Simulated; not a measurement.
Method: DFT PBE, scalar-relativistic, plane waves, PAW. Settings: cutoff 420 eV, Γ-centred meshes spaced at most about 0.3 Å⁻¹, and about 0.25 Å⁻¹ or finer for metals (2π included), Gaussian smearing. No spin polarisation.

All energies are static (0 K, no zero-point motion).

Two relaxed structures of Lu2Si2O:

A.

```xyz
5
Lattice="-2.3889 2.3889 3.9703 2.3889 -2.3889 3.9703 2.3889 2.3889 -3.9703" Properties=species:S:1:pos:R:3 pbc="T T T"
Lu    0.0000    0.0000    2.1319
Lu    0.0000    0.0000    5.8087
Si    0.0000    2.3889    0.0000
Si    2.3889    0.0000    0.0000
O     0.0000    0.0000    0.0000
```

B.

```xyz
5
Lattice="3.4148 0.0000 0.0000 -1.7074 2.9573 0.0000 0.0000 0.0000 10.6786" Properties=species:S:1:pos:R:3 pbc="T T T"
Lu    0.0000    0.0000    6.7968
Lu    0.0000    0.0000    0.6155
Si    1.7074    0.9858    2.7403
Si    1.7074    0.9858    9.1229
O     0.0000    1.9716    6.0858
```

Question: Which is lower in energy, and by how much?

Answer: B is lower, by 187 meV/atom. A has space group I4/mmm (No. 139), 18.1 Å³/atom and no gap on its mesh; B has space group P3m1 (No. 156), 21.6 Å³/atom and no gap. Counting Lu or Si atoms around O (for each partner element, those within 1.25 times its shortest distance or 1.15 times the sum of covalent radii, where it is the nearest in units of that sum or under 1.3), A has O 2 and B has O 3. In A, Lu is surrounded by 1 O at 2.13 Å, 4 Si at 3.01 Å and 4 Si at 3.20 Å; around Si lie 2 O at 2.39 Å, 4 Lu at 3.01 Å and 4 Lu at 3.20 Å; O has 2 Lu at 2.13 Å and 4 Si at 2.39 Å. In B, Lu on its first site has 3 O at 2.10 Å and 3 Si at 3.05 Å; Si on its first site has 3 Lu at 2.90 Å; O is surrounded by 3 Lu at 2.10 Å, 6 O at 3.41 Å and 3 Si at 3.62 Å; 2 more sites not described. Both come from invented guesses.

Weakly bound directions are ill-defined at this level, which has no dispersion term (P3m1), and this can change margins and order among such cells. Cells relaxed within their symmetry can be saddle points.
